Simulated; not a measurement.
All numbers below come from an electronic-structure code, DFT PBE, scalar-relativistic, plane waves, PAW. Settings: cutoff 420 eV, Γ-centred meshes spaced at most about 0.3 Å⁻¹, and about 0.25 Å⁻¹ or finer for metals (2π included), Gaussian smearing. No spin polarisation in the final relaxations.

All energies are static (0 K, no zero-point motion). All come from trial cells, and lower structures may exist.

**Question.** These unrelaxed guesses for Be2CdO3 are each relaxed within their symmetry. Order them by the energy at which they end, lowest first.
A.

```
Be Cd O
1.0
     4.60278    0.00000    0.00000
    -2.30139    3.98612    0.00000
     0.00000    0.00000    3.77618
Be Cd O
2 1 3
Cartesian
  2.3014 1.3287 1.1064
  0.0000 2.6574 2.6698
  0.0000 0.0000 1.8881
  2.3014 0.0000 0.0000
  -1.1507 1.9931 0.0000
  1.1507 1.9931 0.0000
```

B.

```
Be Cd O
1.0
     3.74456    0.00000    0.00000
     0.00000    3.74456    0.00000
     0.00000    0.00000    5.33254
Be Cd O
2 1 3
Direct
  0.00000 0.50000 0.26791
  0.50000 0.00000 0.73209
  0.00000 0.00000 0.50000
  0.50000 0.50000 0.00000
  0.00000 0.00000 0.00000
  0.50000 0.50000 0.50000
```

C.

```
Be Cd O
1.0
     2.39970    1.38547    3.67930
    -2.39970    1.38547    3.67930
     0.00000   -2.77093    3.67930
Be Cd O
2 1 3
Direct
  0.62587 0.62587 0.62587
  0.37413 0.37413 0.37413
  0.00000 0.00000 0.00000
  0.00000 0.50000 0.00000
  0.50000 0.00000 0.00000
  0.00000 0.00000 0.50000
```

D.

```
Be Cd O
1.0
     2.50565   -4.34471    0.00000
     2.50565    4.34471    0.00000
    -0.06017    0.00000    2.87237
Be Cd O
2 1 3
Cartesian
  2.5057 -1.4511 0.0000
  2.5057 1.4511 0.0000
  0.0000 0.0000 0.0000
  1.2227 2.1724 1.4362
  1.2227 -2.1724 1.4362
  2.4756 0.0000 1.4362
```

**Answer.** D (ends in Cmmm, 0 meV/atom), B (ends in P4/mmm, 89 meV/atom), A (ends in P6/mmm, 134 meV/atom), C (ends in R-3m, 167 meV/atom).

No dispersion correction is applied, so the spacing and binding between layers, chains or molecules are poorly described (P4/mmm, P6/mmm), and this can change margins and order among such cells. A magnetic state wasn't ruled out in cells without spin, among them P4/mmm, P6/mmm, R-3m. Cells relaxed within their symmetry can be saddle points. Some types were kept out of the candidates beforehand, so the set may lack a known form.

Timing: 4 of the runs behind this (PBE cell relaxation; inputs of 6 atoms) took 84 s to 4.3 min of wall time each, on one thread of Intel Xeon Platinum 8259CL (Skylake/Cascade Lake). Launch command: `dft run input.yaml --threads 1 --pin off --max-ram 2560MiB --backend cpu --events-out ev --progress --plain --runs-dir out`. The hosts were shared with other jobs. The program was a development build.
